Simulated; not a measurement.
**RbCl (001) on Nb(100): work function and capacitance**

Wanted: Δφ, ε and EOT of RbCl (001) on Nb(100).

Main program and level: unnamed code; plane-wave DFT, PBE, built-in PAW.

## Step 1: The structure

The cell holds 10 atoms: 10 Nb. Cell: a = 4.653 Å, b = 4.653 Å, c = 24.616 Å, α = 90.0°, β = 90.0°, γ = 90.0°. Vacuum lies along c.

## Step 2: The bare metal

The metal alone, strained to the film's lattice, gives the work function from which the change is counted. The dipole correction removes the false field that a one-sided slab makes across the periodic vacuum, so each face gets a flat vacuum level of its own.

Contents of input.yaml:

```yaml
crystal:
  lattice:
    - [4.65276262, 0.0, 0.0]
    - [0.0, 4.65276262, 0.0]
    - [0.0, 0.0, 24.6160437604]
  atoms:
    - { symbol: Nb, position: [0.0, 0.0, 0.3656152096] }
    - { symbol: Nb, position: [0.5, 0.5, 0.3656152096] }
    - { symbol: Nb, position: [0.0, 0.5, 0.4328076048] }
    - { symbol: Nb, position: [0.5, 0.0, 0.4328076048] }
    - { symbol: Nb, position: [0.0, 0.0, 0.5] }
    - { symbol: Nb, position: [0.5, 0.5, 0.5] }
    - { symbol: Nb, position: [0.0, 0.5, 0.5671923952] }
    - { symbol: Nb, position: [0.5, 0.0, 0.5671923952] }
    - { symbol: Nb, position: [0.0, 0.0, 0.6343847904] }
    - { symbol: Nb, position: [0.5, 0.5, 0.6343847904] }
kpoints:
  mp_grid: { grid: [8, 8, 1] }
hamiltonian:
  xc: pbe
scf:
  occupations: { method: fermi_dirac, width: 0.1 }
  convergence: { dr2_threshold: 1.0e-09 }
efield:
  axis: 3
  dipole_correction: true
  ramp_position: 0.97
  ramp_width: 0.06
relax:
  f_tol: 0.01
  max_steps: 90
  constraints: [{ sites: [0, 1, 2, 3] }]
output:
  write_potential: true
  write_density: true
  volumetric_format: npy
```

Launch:

```console
> dft run input.yaml --threads 4 --pin off --max-ram 12288MiB --backend cpu --events-out ev --progress --plain --runs-dir out
```

Numbers of over 12 decimals in the logs are rounded to 6 here.

Log:

```text
Engine: dft, aarch64-unknown-linux-gnu
Pseudopotentials: kind: paw
Pseudopotential: Nb, paw, valence charge 13, recommended cutoff 420 eV (normal), Nb.paw
Functional definition: PBE
  parameter kappa = 0.804
  parameter beta = 0.066725
  exchange = pbe_x(kappa = kappa, mu = beta*pi^2/3)
  correlation = pbe_c(beta = beta)
Crystal: 10 atoms, lattice volume = 532.893 Å³
Basis set: ecut = 420 eV, 10395 PW (Γ), exchange–correlation on 64×64×360 points (8 copies of the dense FFT grid, shifted against one another)
Bands: 78, of which v1, the nominal top of the filled ones, is band 65 counted from 1 (64 counted from 0)
Symmetry: 16 space group operations
k-points: 15 of 64
Non-local potential: Nb, projectors of the file, l = 0: 3, l = 1: 2, l = 2: 2, l = 3: 1
PAW form: soft (Blöchl's): semilocal exchange-correlation on the pseudo side does not see the compensation charge
PAW one-centre angular grid: Nb, 590 points (default); XC on 64 Gauss nodes
Initial density: superposition of atomic densities (neutral atoms: chi_scale 0, normalization atom), corrected by the library's trained network
Initial wavefunctions: pseudopotential atomic-orbital guess
Functional: x = pbe(κ = 0.804, μ = 0.219515), c = pbe(β = 0.066725)
SCF iter   1: F=—  HF=-45516.349260 eV  |F-HF|=—  |Δ(HF+E_count)|=         —  Δρ=8.40e-3  dr2=5.15e0  ethr=1.77e-3  p=-0.000 e·Å  D=-2.36e-14 V/Å  ΔV_dip=0.00 eV  dr2_dipole=5.67e-10  V_vac-E_F(+/−)=3.99/3.99 eV  ⟨swp⟩=10.2  Hψ=5446  notcnv=0
efield: sawtooth ramp at fractional position 0.9700 (set: `efield.ramp_position`, or a place that a band, a saddle search or an elastic batch's reference lends), width 0.0600; the density the first Hamiltonian is built on has a dipole p = -0.000 e·Å; the dipole correction subtracts the counter field D = -2.36e-14 V/Å, which shifts the + side's vacuum level by +0.00 eV against the − side's; the planar-averaged density in the ramp window peaks in size at 1.6e-5 e/Å³
preconditioner: auto → LDOS  [metal: Δε(μ)=0.044 eV  Ē_g=2.885 eV  σ=0.100 eV  W_gap=0.11  n_scr=96 (ndim 8)  ℏωp=11.4 eV  f_vac=0.572  D(μ)=13.34/eV (n_scr^D=96)  β→1.0]
SCF iter   2: F=—  HF=-45516.208693 eV  |F-HF|=—  |Δ(HF+E_count)|=   1.41e-1  Δρ=4.71e-3  dr2=1.32e0  ethr=1.77e-3  p=-0.000 e·Å  D=-2.32e-6 V/Å  ΔV_dip=0.00 eV  dr2_dipole=6.72e-10  V_vac-E_F(+/−)=3.64/3.64 eV  ⟨swp⟩=2.9  Hψ=1678  notcnv=0
SCF iter   3: F=—  HF=-45516.168064 eV  |F-HF|=—  |Δ(HF+E_count)|=   4.06e-2  Δρ=6.71e-4  dr2=6.07e-3  ethr=1.02e-3  p=-0.000 e·Å  D=-1.06e-6 V/Å  ΔV_dip=0.00 eV  dr2_dipole=1.53e-10  V_vac-E_F(+/−)=3.74/3.74 eV  ⟨swp⟩=2.0  Hψ=1382  notcnv=0
SCF iter   4: F=—  HF=-45516.171256 eV  |F-HF|=—  |Δ(HF+E_count)|=   3.19e-3  Δρ=3.42e-4  dr2=1.78e-3  ethr=4.67e-6  p=-0.000 e·Å  D=-7.50e-7 V/Å  ΔV_dip=0.00 eV  dr2_dipole=1.22e-11  V_vac-E_F(+/−)=3.73/3.73 eV  ⟨swp⟩=2.9  Hψ=1665  notcnv=0
SCF iter   5: F=—  HF=-45516.171168 eV  |F-HF|=—  |Δ(HF+E_count)|=   8.76e-5  Δρ=1.15e-4  dr2=1.40e-4  ethr=1.37e-6  p=-0.000 e·Å  D=-3.66e-7 V/Å  ΔV_dip=0.00 eV  dr2_dipole=1.87e-11  V_vac-E_F(+/−)=3.73/3.73 eV  ⟨swp⟩=2.1  Hψ=1565  notcnv=0
SCF iter   6: F=—  HF=-45516.171199 eV  |F-HF|=—  |Δ(HF+E_count)|=   3.06e-5  Δρ=2.64e-5  dr2=4.23e-5  ethr=1.08e-7  p=-0.000 e·Å  D=-1.37e-7 V/Å  ΔV_dip=0.00 eV  dr2_dipole=3.92e-13  V_vac-E_F(+/−)=3.74/3.74 eV  ⟨swp⟩=2.7  Hψ=1625  notcnv=0
SCF iter   7: F=—  HF=-45516.171323 eV  |F-HF|=—  |Δ(HF+E_count)|=   1.24e-4  Δρ=1.18e-5  dr2=1.73e-6  ethr=3.25e-8  p=-0.000 e·Å  D=-1.08e-8 V/Å  ΔV_dip=0.00 eV  dr2_dipole=1.57e-12  V_vac-E_F(+/−)=3.74/3.74 eV  ⟨swp⟩=2.1  Hψ=1393  notcnv=0
SCF iter   8: F=—  HF=-45516.171648 eV  |F-HF|=—  |Δ(HF+E_count)|=   3.25e-4  Δρ=4.73e-6  dr2=6.46e-7  ethr=1.33e-9  p=-0.000 e·Å  D=-1.46e-9 V/Å  ΔV_dip=0.00 eV  dr2_dipole=6.40e-15  V_vac-E_F(+/−)=3.74/3.74 eV  ⟨swp⟩=2.7  Hψ=2157  notcnv=0
SCF iter   9: F=—  HF=-45516.171648 eV  |F-HF|=—  |Δ(HF+E_count)|=   8.87e-8  Δρ=2.02e-6  dr2=5.15e-8  ethr=4.97e-10  p=-0.000 e·Å  D=-1.41e-9 V/Å  ΔV_dip=0.00 eV  dr2_dipole=4.34e-15  V_vac-E_F(+/−)=3.74/3.74 eV  ⟨swp⟩=2.1  Hψ=1768  notcnv=0
SCF iter  10: F=—  HF=-45516.171648 eV  |F-HF|=—  |Δ(HF+E_count)|=   1.17e-8  Δρ=4.71e-7  dr2=1.57e-9  ethr=3.96e-11  p=0.000 e·Å  D=6.41e-10 V/Å  ΔV_dip=-0.00 eV  dr2_dipole=5.77e-15  V_vac-E_F(+/−)=3.74/3.74 eV  ⟨swp⟩=2.5  Hψ=2146  notcnv=0
SCF iter  11: F=-45516.171648 eV  HF=-45516.171648 eV  |F-HF|=2.91e-11  |Δ(HF+E_count)|=   2.51e-9  Δρ=1.24e-7  dr2=1.78e-10  ethr=1.00e-12  p=0.000 e·Å  D=1.39e-11 V/Å  ΔV_dip=-0.00 eV  dr2_dipole=1.80e-14  V_vac-E_F(+/−)=3.74/3.74 eV  ⟨swp⟩=9.2  Hψ=7224  notcnv=0
SCF 1 converged in 11 iterations: F = -45516.171648 eV  dr2 = 1.78e-10
  greatest PAW one-centre occupation: 0.998 electrons in one spin orbital (limit 2), on the Nb atom at site 7 (counted from 0), in its partial waves of l = 0
relax step   1: F+E_penalty+E_count = -45516.17164787 eV  Δ(F+E_penalty+E_count) = +0.000e0 eV  max|allowed force component| = 1.171e0 eV/Å  Δτ_max = 0.0000 Å  (11 SCF iters, accepted)
Initial density: handed on by an earlier stage of this run
Initial wavefunctions: those handed on with the density
SCF iter   1: F=—  HF=-45516.648329 eV  |F-HF|=—  |Δ(HF+E_count)|=         —  Δρ=1.62e-2  dr2=1.11e1  ethr=3.10e-3  p=-0.000 e·Å  D=-1.04e-7 V/Å  ΔV_dip=0.00 eV  dr2_dipole=2.36e0  V_vac-E_F(+/−)=3.82/3.82 eV  ⟨swp⟩=6.1  Hψ=3011  notcnv=0
efield: sawtooth ramp at fractional position 0.9700 (set: `efield.ramp_position`, or a place that a band, a saddle search or an elastic batch's reference lends), width 0.0600; the density the first Hamiltonian is built on has a dipole p = -0.000 e·Å; the dipole correction subtracts the counter field D = -1.04e-7 V/Å, which shifts the + side's vacuum level by +0.00 eV against the − side's; the planar-averaged density in the ramp window peaks in size at 5.6e-7 e/Å³
preconditioner: auto → LDOS  [metal: Δε(μ)=0.020 eV  Ē_g=2.937 eV  σ=0.100 eV  W_gap=0.05  n_scr=96 (ndim 8)  ℏωp=11.4 eV  f_vac=0.575  D(μ)=12.37/eV (n_scr^D=88)  β→1.0]
SCF iter   2: F=—  HF=-45516.234620 eV  |F-HF|=—  |Δ(HF+E_count)|=   4.14e-1  Δρ=6.16e-3  dr2=5.37e-1  ethr=3.10e-3  p=0.009 e·Å  D=3.00e-3 V/Å  ΔV_dip=-0.07 eV  dr2_dipole=3.58e-2  V_vac-E_F(+/−)=3.71/3.78 eV  ⟨swp⟩=2.3  Hψ=1772  notcnv=0
SCF iter   3: F=—  HF=-45516.200312 eV  |F-HF|=—  |Δ(HF+E_count)|=   3.43e-2  Δρ=2.73e-3  dr2=1.36e-1  ethr=4.13e-4  p=0.013 e·Å  D=4.57e-3 V/Å  ΔV_dip=-0.11 eV  dr2_dipole=5.55e-3  V_vac-E_F(+/−)=3.65/3.76 eV  ⟨swp⟩=2.5  Hψ=1746  notcnv=0
[...]
SCF iter  11: F=-45516.407366 eV  HF=-45516.407366 eV  |F-HF|=2.26e-10  |Δ(HF+E_count)|=   1.45e-9  Δρ=9.17e-8  dr2=1.61e-10  ethr=1.00e-12  p=0.016 e·Å  D=5.46e-3 V/Å  ΔV_dip=-0.13 eV  dr2_dipole=6.74e-13  V_vac-E_F(+/−)=3.61/3.75 eV  ⟨swp⟩=8.5  Hψ=7034  notcnv=0
SCF 3 converged in 11 iterations: F = -45516.407366 eV  dr2 = 1.61e-10
relax step   3: F+E_penalty+E_count = -45516.40736644 eV  Δ(F+E_penalty+E_count) = -2.192e-1 eV  max|allowed force component| = 1.022e-1 eV/Å  Δτ_max = 0.1439 Å  (11 SCF iters, accepted)
[...]
relax step   4: F+E_penalty+E_count = -45516.40957554 eV  Δ(F+E_penalty+E_count) = -2.209e-3 eV  max|allowed force component| = 6.195e-2 eV/Å  Δτ_max = 0.0469 Å  (10 SCF iters, accepted)
SCF iter   1: F=—  HF=-45516.414159 eV  |F-HF|=—  |Δ(HF+E_count)|=         —  Δρ=1.62e-3  dr2=1.02e-1  ethr=1.06e-3  p=0.016 e·Å  D=5.57e-3 V/Å  ΔV_dip=-0.14 eV  dr2_dipole=1.56e-2  V_vac-E_F(+/−)=3.62/3.75 eV  ⟨swp⟩=2.1  Hψ=1565  notcnv=0
efield: sawtooth ramp at fractional position 0.9700 (set: `efield.ramp_position`, or a place that a band, a saddle search or an elastic batch's reference lends), width 0.0600; the density the first Hamiltonian is built on has a dipole p = 0.016 e·Å; the dipole correction subtracts the counter field D = 5.57e-3 V/Å, which shifts the + side's vacuum level by -0.14 eV against the − side's; the planar-averaged density in the ramp window peaks in size at 6.1e-7 e/Å³
preconditioner: auto → LDOS  [metal: Δε(μ)=0.004 eV  Ē_g=2.889 eV  σ=0.100 eV  W_gap=0.01  n_scr=96 (ndim 8)  ℏωp=11.4 eV  f_vac=0.574  D(μ)=12.15/eV (n_scr^D=78)  β→1.0]
SCF iter   2: F=—  HF=-45516.411249 eV  |F-HF|=—  |Δ(HF+E_count)|=   2.91e-3  Δρ=6.18e-4  dr2=1.53e-2  ethr=7.82e-5  p=0.019 e·Å  D=6.59e-3 V/Å  ΔV_dip=-0.16 eV  dr2_dipole=7.08e-4  V_vac-E_F(+/−)=3.59/3.75 eV  ⟨swp⟩=1.0  Hψ=1350  notcnv=0
SCF iter   3: F=—  HF=-45516.410870 eV  |F-HF|=—  |Δ(HF+E_count)|=   3.80e-4  Δρ=1.81e-4  dr2=1.27e-3  ethr=1.18e-5  p=0.017 e·Å  D=5.88e-3 V/Å  ΔV_dip=-0.14 eV  dr2_dipole=1.69e-4  V_vac-E_F(+/−)=3.60/3.75 eV  ⟨swp⟩=2.0  Hψ=1382  notcnv=0
SCF iter   4: F=—  HF=-45516.410804 eV  |F-HF|=—  |Δ(HF+E_count)|=   6.60e-5  Δρ=4.21e-5  dr2=3.16e-5  ethr=9.77e-7  p=0.017 e·Å  D=5.84e-3 V/Å  ΔV_dip=-0.14 eV  dr2_dipole=4.11e-6  V_vac-E_F(+/−)=3.61/3.75 eV  ⟨swp⟩=2.0  Hψ=1571  notcnv=0
SCF iter   5: F=—  HF=-45516.410946 eV  |F-HF|=—  |Δ(HF+E_count)|=   1.42e-4  Δρ=1.02e-5  dr2=1.49e-6  ethr=2.43e-8  p=0.017 e·Å  D=5.77e-3 V/Å  ΔV_dip=-0.14 eV  dr2_dipole=2.83e-9  V_vac-E_F(+/−)=3.61/3.75 eV  ⟨swp⟩=3.0  Hψ=1843  notcnv=0
SCF iter   6: F=—  HF=-45516.411276 eV  |F-HF|=—  |Δ(HF+E_count)|=   3.30e-4  Δρ=4.48e-6  dr2=4.59e-7  ethr=1.15e-9  p=0.017 e·Å  D=5.71e-3 V/Å  ΔV_dip=-0.14 eV  dr2_dipole=1.89e-7  V_vac-E_F(+/−)=3.61/3.75 eV  ⟨swp⟩=2.8  Hψ=2066  notcnv=0
SCF iter   7: F=—  HF=-45516.411276 eV  |F-HF|=—  |Δ(HF+E_count)|=   8.19e-8  Δρ=1.90e-6  dr2=7.30e-8  ethr=3.53e-10  p=0.017 e·Å  D=5.67e-3 V/Å  ΔV_dip=-0.14 eV  dr2_dipole=5.58e-9  V_vac-E_F(+/−)=3.61/3.75 eV  ⟨swp⟩=2.2  Hψ=1609  notcnv=0
SCF iter   8: F=—  HF=-45516.411276 eV  |F-HF|=—  |Δ(HF+E_count)|=   1.53e-8  Δρ=6.13e-7  dr2=1.06e-8  ethr=5.61e-11  p=0.017 e·Å  D=5.66e-3 V/Å  ΔV_dip=-0.14 eV  dr2_dipole=1.65e-10  V_vac-E_F(+/−)=3.61/3.75 eV  ⟨swp⟩=2.3  Hψ=1710  notcnv=0
SCF iter   9: F=-45516.411276 eV  HF=-45516.411276 eV  |F-HF|=3.06e-10  |Δ(HF+E_count)|=   1.76e-9  Δρ=1.59e-7  dr2=3.67e-10  ethr=1.00e-12  p=0.017 e·Å  D=5.66e-3 V/Å  ΔV_dip=-0.14 eV  dr2_dipole=4.02e-11  V_vac-E_F(+/−)=3.61/3.75 eV  ⟨swp⟩=7.5  Hψ=7836  notcnv=0
SCF 5 converged in 9 iterations: F = -45516.411276 eV  dr2 = 3.67e-10
relax step   5: F+E_penalty+E_count = -45516.41127612 eV  Δ(F+E_penalty+E_count) = -1.701e-3 eV  max|allowed force component| = 5.452e-3 eV/Å  Δτ_max = 0.0204 Å  (9 SCF iters, accepted)
NSCF: frozen V_eff on 15 k-points
the band table was solved once a step of the walk had ended and its energy, with any forces and stress, was formed, with the checks that follow a solve (5225 applications of the Hamiltonian). They found nothing against the state; the energy, forces and stress were not computed again (output.eigenvalues in the input reference)
WARN: The output density's exchange-correlation potential varies sharply where the density is thin. Do not read a vacuum level from v_tot or v_xc, or from such a field of the output density. On a cell that repeats whose density bears no net charge and no dipole along the vacuum's axis use v_es (v_loc + v_h of the components); under efield.dipole_correction with no amplitude use v_es + v_field, which holds any externa [...]
SCF converged after 9 iterations
Free energy (F): -45516.411276 eV
Harris-Foulkes:  -45516.411276 eV  (|F-HF|=3.06e-10)
Internal energy: -45515.992746 eV  (E = F + TS)
E sigma→0 (E₀):  -45516.202011 eV
Entropy (-TS):   -0.418530 eV (-41.853 meV/atom)
Fermi energy:    3.770241 eV
Dipole field:    D = 0.005662 V/Å  (p = 0.016674 e·Å, saw-weighted, corrected)
Work function:   Φ+ = 3.6100 eV   Φ− = 3.7493 eV
Levels:          The Fermi level and band energies are counted from a zero that moves with the ramp; work functions are not
--- Per-component energies (eV) ---
  E_band       = -2525.870874
  E_kinetic    = 3935.337092
  E_local      = -137543.713793  (includes V_loc(G=0)·N_el)
  E_nonlocal   = 1204.274807
  E_hartree    = 66536.989114
  E_xc         = -1746.900355
  E_vxc        = -2117.893405  (∫ρ·V_xc dr)
  E_paw        = -30735.111425  (= ΣΔE_a)
  E_vpaw       = -1077.869031  (= ΣTr[D̂ρ^β])
  E_aug_tail   = 0.000069  (compensation charges beyond the density's cutoff)
  E_efield     = 0.000047  (sawtooth field / dipole correction)
  E_vefield    = 0.014664  (∫n·V_field dr)
  E_ewald      = 52833.131698
  E_smearing   = -0.418530  (= −TS)
  E_closure    = 0.000000  (closes the sum)
  Σ components = -45516.411276   (vs F -45516.411276, Δ=0.00e0)
--- Forces (eV/Å), atoms counted from 1 ---
  atom   1  Nb     0.00000000     0.00000000     1.21028112
  atom   2  Nb     0.00000000     0.00000000     1.21028112
  atom   3  Nb    -0.00000000     0.00000000    -1.20796060
  atom   4  Nb    -0.00000000     0.00000000    -1.20796060
  atom   5  Nb    -0.00000000     0.00000000     0.00442884
  atom   6  Nb    -0.00000000     0.00000000     0.00442884
  atom   7  Nb     0.00000000     0.00000000    -0.00130191
  atom   8  Nb     0.00000000     0.00000000    -0.00130191
  atom   9  Nb     0.00000000     0.00000000    -0.00545180
  atom  10  Nb     0.00000000    -0.00000000    -0.00545180
  max |Σ_I F_I| component: 8.72e-6 eV/Å
--- Band table (eV; the first three rows and the last of 15) ---
  k-point 0: bands = [... 61 lower, 3.9504, 3.9504, 3.9791, 3.9791, 4.0720, 4.1588, 4.1588, 4.5542, ... 9 higher]
  k-point 1: bands = [... 61 lower, 3.7296, 3.7389, 3.8487, 3.9733, 4.0090, 4.1071, 4.2485, 4.3751, ... 9 higher]
  k-point 2: bands = [... 61 lower, 3.3127, 3.3894, 3.4368, 3.7207, 3.9705, 4.0508, 4.2543, 4.2699, ... 9 higher]
  k-point 14: bands = [... 61 lower, 3.2975, 3.3413, 3.3413, 3.6336, 3.6336, 4.3182, 4.3182, 4.5795, ... 9 higher]
--- Relaxed structure (5 steps of the walk, 5 accepted, 0 SCFs on fresh bases) ---
  F+E_penalty+E_count = -45516.41127612 eV   max|allowed force component| = 5.452e-3 eV/Å
  atoms:
    - { symbol: Nb, position: [0.0, 0.0, 0.365615] }
    - { symbol: Nb, position: [0.500000, 0.500000, 0.365615] }
    - { symbol: Nb, position: [0.0, 0.500000, 0.4328076048] }
    - { symbol: Nb, position: [0.500000, 0.0, 0.4328076048] }
    - { symbol: Nb, position: [0.0, 0.0, 0.500169] }
    - { symbol: Nb, position: [0.500000, 0.500000, 0.500169] }
    - { symbol: Nb, position: [0, 0.500000, 0.569156] }
    - { symbol: Nb, position: [0.500000, 0, 0.569156] }
    - { symbol: Nb, position: [0, 0.0, 0.628231] }
    - { symbol: Nb, position: [0.500000, 0.500000, 0.628231] }
```

Wall time 80 s (4 threads of Arm Neoverse V1, shared host); peak memory 1.3 GiB.

The steps of the relaxation:

| step | energy less that of the first step (eV) | largest force component (eV/Å) |
| --- | --- | --- |
| 1 | 0.0000 | 1.1714 |
| 2 | -0.0165 | 1.4690 |
| 3 | -0.2357 | 0.1022 |
| 4 | -0.2379 | 0.0619 |
| 5 | -0.2396 | 0.0055 |

The run keeps the 16 symmetry operations that it works with, so distortions that break them were not tested.

The atoms that moved most (Å):

| atom | dx | dy | dz | length |
| --- | --- | --- | --- | --- |
| Nb10 | 0.000 | 0.000 | -0.151 | 0.151 |
| Nb9 | 0.000 | 0.000 | -0.151 | 0.151 |
| Nb7 | 0.000 | 0.000 | 0.048 | 0.048 |
| Nb8 | 0.000 | 0.000 | 0.048 | 0.048 |

This step gave:

```
energy at zero smearing        : -45516.2020 eV
work function, upper face      : 3.610 eV
work function, lower face      : 3.749 eV
dipole along the normal        : 0.01667 e·Å
step between the vacuum levels : -0.1394 eV
```

Running mean over 1.654 and then 3.29 Å of the planar mean; the ramp of the sawtooth is left out. Electron's electrostatic potential energy less the Fermi level against z:

| z (Å) | electron's electrostatic potential energy less the Fermi level (eV) |
| --- | --- |
| 4 | 3.74 |
| 5 | 3.69 |
| 6 | 3.26 |
| 7 | 0.794 |
| 8 | -3.55 |
| 9 | -7.80 |
| 10 | -10.6 |
| 11 | -11.0 |
| 12 | -10.9 |
| 13 | -11.2 |
| 14 | -11.6 |
| 15 | -10.2 |
| 16 | -6.20 |
| 17 | -1.29 |
| 18 | 2.40 |
| 19 | 3.46 |
| 20 | 3.59 |
| 21 | 3.61 |

The relaxation took 5 steps and lowered the energy by 0.24 eV; the largest force on the free atoms ends at 0.0055 eV/Å.

The work function of the upper face is 3.61 eV.

(Continued in part 2 of 5.)

[Logs are printed without paths, hosts, clocks, repeated set-up lines and the standing remarks that a program may print on its own settings, such as how far it seeks lower states.]

[Hosts, paths, dates, database ids (printed as entryN), source tags and the programs' standing remarks are cut or masked in the printed files.]

[Maps of the electrostatic potential energy from the program leave out the sawtooth potential of an applied field or a dipole correction, so their vacuum need not be flat; planar profiles and work functions include it.]
